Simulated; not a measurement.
## Calculated 115In nuclear quadrupole resonance for InP3 at a changed volume

Cell: a structure deposited in the COD, relaxed with PBE at fixed cell and then changed (volume scaled by 0.96, ions relaxed).

```cif
data_InP3
_symmetry_space_group_name_H-M 'R-3m:H'
_symmetry_Int_Tables_number 166
_cell_length_a 7.3483
_cell_length_b 7.3483
_cell_length_c 9.7514
_cell_angle_alpha 90.000
_cell_angle_beta 90.000
_cell_angle_gamma 120.000
loop_
_atom_site_label
_atom_site_type_symbol
_atom_site_symmetry_multiplicity
_atom_site_Wyckoff_symbol
_atom_site_fract_x
_atom_site_fract_y
_atom_site_fract_z
In In 6 c 0.0000 0.0000 0.2739
P P 18 h 0.1837 0.8163 0.6095
```

One atom of each set is listed; the run and its k-mesh use a cell of 8 atoms with edges of 5.34, 5.34, 5.34 Å.

Computed with an electronic-structure code: DFT, PBE, plane waves and PAW, scalar-relativistic, 420 eV cutoff, Γ-centred 9×9×9 k-points, Fermi–Dirac smearing 0.05 eV.

115In: I = 9/2, Q = 772.0 mb (year-2017 value). Static lattice, zero field.

(1) The simulated lines lie at 4.63, 9.26, 13.9, 18.5 MHz. What are |C_Q|, η and |V_zz| at In?

Answers

(1) For I = 9/2 and η = 0 the lines are |C_Q|/24 times 1, 2, 3 and 4; η shifts the lowest up most. Here |C_Q| = 111 MHz, η = 0.00 and |V_zz| = 5.95 × 10²¹ V/m². The calculation gives V_zz positive; the lines don't show the sign. The site has 6 P at 2.60–2.85 Å.

An axis of threefold or higher order runs through In, so V_zz lies along it and η is zero.

The run finds no gap above 0.1 eV (a metal, or nearly one), so the gradients can move by 10 % or more with the k-mesh. Without spin–orbit coupling (the program notes it for In) the gradients can shift by some per cent, and by up to a factor of two, as the program warns. At this changed cell the PBE pressure is 6 GPa.

Time and hardware: the run behind this (8 atoms in its input) needed 56 s of wall time on one thread of Intel Xeon Platinum 8488C (Sapphire Rapids), with a peak memory of 0.74 GiB. Launch command: `dft run input.yaml --threads 1 --pin off --max-ram 3072MiB --backend cpu --events-out ev --progress --plain --runs-dir out`. The host was shared with other jobs. The program was a development build.
